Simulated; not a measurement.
# Sb started on a K site and Sb started on a K site, 6.90 Å apart on the ideal sites in cubic perovskite KNbO3, 40 atoms, charge 0

Method: DFT, PBEsol, PAW, plane waves.

Command:

```sh
dft run in.yaml --threads 8 --pin off --max-ram 118750MiB --runs-dir r --events-out ev --progress --plain --backend cuda --devices 0, --max-vram 170GiB
```

The input less its lattice and atoms (starting moments on atoms near the defect: 2 μB in all):

```yaml
crystal:
  symmetry: { detect: false }
kpoints:
  mp_grid: { grid: [1, 1, 1], shift: [0.25, 0.25, 0.25] }
hamiltonian:
  xc: pbesol
magnetization:
  spin_polarized: true
scf:
  occupations: { method: fermi_dirac, width: 0.01 }
relax:
  f_tol: 0.03
  max_steps: 80
  escape_saddle: false
  adjacent_minimum: "off"
output:
  forces: true
  eigenvalues: true
  populations: true
```

Start:

```xyz
40
Lattice="7.9730 0.0000 0.0000 0.0000 7.9730 0.0000 0.0000 0.0000 7.9730" Properties=species:S:1:pos:R:3 pbc="T T T"
Sb    0.0089    7.9713    0.0578
Sb    4.0271    3.9587    3.9857
K     0.0012    0.0299    3.9847
K     7.9678    3.9658    7.9293
K     0.0455    3.9855    3.9624
K     3.9838    0.0421    0.0294
K     4.0098    0.0229    3.9781
K     4.0107    3.9793    7.9560
Nb    1.9702    2.0401    1.9852
Nb    2.0091    2.0066    5.9907
Nb    1.9708    5.9646    1.9595
Nb    1.9910    5.9627    6.0097
Nb    5.9323    2.0180    1.9811
Nb    5.9888    1.9837    5.9857
Nb    5.9495    5.9430    2.0220
Nb    5.9810    5.9756    6.0003
O     1.9859    2.0210    0.0056
O     2.0042    2.0061    4.0097
O     1.9869    5.9610    0.0249
O     2.0046    5.9862    3.9886
O     5.9847    1.9865    7.9651
O     5.9759    1.9579    3.9778
O     5.9898    5.9848    0.0254
O     5.9940    5.9784    3.9647
O     0.0096    1.9892    2.0244
O     0.0058    1.9805    5.9820
O     7.9519    5.9625    2.0268
O     0.0168    6.0254    5.9988
O     3.9714    2.0065    2.0321
O     4.0121    2.0088    5.9739
O     3.9903    5.9406    2.0153
O     3.9936    5.9887    5.9508
O     1.9902    7.9715    2.0295
O     1.9819    0.0018    5.9745
O     2.0185    3.9940    2.0032
O     2.0230    3.9973    6.0081
O     5.9533    7.9694    2.0116
O     5.9661    0.0037    5.9473
O     5.9802    4.0095    2.0138
O     5.9930    3.9649    5.9606
```

Steps:

```csv
step,energy less the first (eV),largest force component (eV/Å)
start,0.000,1.576
1,-0.502,0.601
2,-0.666,0.614
3,-0.960,1.173
4,-1.319,1.762
5,-1.884,1.637
6,-2.380,1.102
7,-2.758,0.495
8,-3.040,0.308
9,-3.059,0.179
10,-3.079,0.131
11,-3.082,0.040
12,-3.083,0.029
```

A structure on the way, about -0.67 eV from the start:

```
Sb K Nb O
1.0
     7.97296    0.00000    0.00000
     0.00000    7.97296    0.00000
     0.00000    0.00000    7.97296
Sb K Nb O
2 6 8 24
Cartesian
  7.8800 0.0423 0.1866
  4.0462 3.9725 4.0589
  7.9657 0.0035 4.0022
  7.9613 3.9984 0.0038
  7.9635 3.9884 4.0010
  3.9697 7.9726 7.9719
  3.9979 0.0103 3.9760
  3.9951 3.9766 0.0105
  1.9836 2.0102 1.9770
  1.9931 1.9880 5.9739
  1.9928 5.9742 1.9752
  1.9895 5.9767 5.9799
  5.9605 1.9905 1.9960
  5.9847 1.9962 5.9806
  5.9778 5.9588 2.0096
  5.9826 5.9938 5.9957
  1.9602 1.9646 7.9675
  2.0495 2.0562 3.9936
  1.9874 5.9972 0.0065
  2.0669 5.9125 3.9883
  6.0246 1.9534 0.0044
  5.9361 2.0517 3.9857
  6.0264 6.0289 0.0050
  5.9480 5.9282 3.9812
  0.0072 1.9371 1.9351
  0.0028 1.9609 6.0224
  0.0122 6.0229 1.9521
  0.0101 6.0345 6.0388
  3.9976 2.0402 2.0336
  3.9902 2.0547 5.9336
  3.9984 5.9253 2.0438
  3.9902 5.9244 5.9364
  1.9380 7.9642 1.9277
  1.9693 0.0024 6.0268
  2.0211 3.9857 2.0165
  2.0319 3.9927 5.9537
  6.0501 7.9709 1.9232
  6.0099 0.0104 6.0290
  5.9646 3.9838 2.0235
  5.9406 3.9900 5.9318
```

End:

```
Sb K Nb O
1.0
     7.97296    0.00000    0.00000
     0.00000    7.97296    0.00000
     0.00000    0.00000    7.97296
Sb K Nb O
2 6 8 24
Cartesian
  0.0065 0.0118 0.6671
  4.0042 3.9983 4.6547
  7.9699 7.9715 4.0532
  0.0023 3.9870 0.0244
  7.9699 3.9901 4.0071
  3.9900 0.0030 0.0191
  3.9965 0.0011 4.0107
  3.9882 3.9853 0.0661
  2.0627 2.0636 2.0459
  1.9317 1.9323 6.0201
  2.0438 5.9354 2.0391
  1.9451 6.0299 6.0233
  5.9304 2.0438 2.0315
  6.0328 1.9464 6.0198
  5.9151 5.9166 2.0287
  6.0505 6.0499 6.0287
  2.0653 2.0597 7.9351
  1.9233 1.9097 3.9506
  2.0746 5.9022 7.9392
  1.9275 6.0567 3.9545
  5.9150 2.0684 7.9442
  6.0604 1.9206 3.9559
  5.9093 5.9019 7.9410
  6.0500 6.0449 3.9514
  0.0011 1.8265 1.7937
  0.0065 2.0313 6.0194
  0.0048 6.1512 1.7928
  7.9707 5.9489 6.0181
  3.9830 1.9640 2.0315
  3.9917 2.1655 5.7800
  3.9908 6.0171 2.0328
  3.9867 5.8141 5.7809
  1.8418 7.9709 1.7745
  2.0362 0.0048 6.0048
  1.9521 3.9825 2.0192
  2.1482 3.9899 5.7580
  6.1360 0.0038 1.7816
  5.9417 7.9690 6.0107
  6.0202 3.9906 2.0240
  5.8276 3.9858 5.7720
```

The run converged.

Time: 14 s of wall time on one NVIDIA GB200 with 8 processor threads, on a host shared with other runs; peak host memory 1.7 GiB.

Question: How much energy did the relaxation gain, and which atom moved most?

Answer: 3.08 eV in 12 steps, from a start with small random displacements (the gain also holds any tilting of the ideal host); atom 2 (Sb) moved 0.67 Å, the median atom 0.10 Å (drift of the whole cell removed).

The moment started at 2 μB and ended at 4.0 μB; no other spin state is shown. The one k point has no symmetry partners, which can distort the end along one axis.
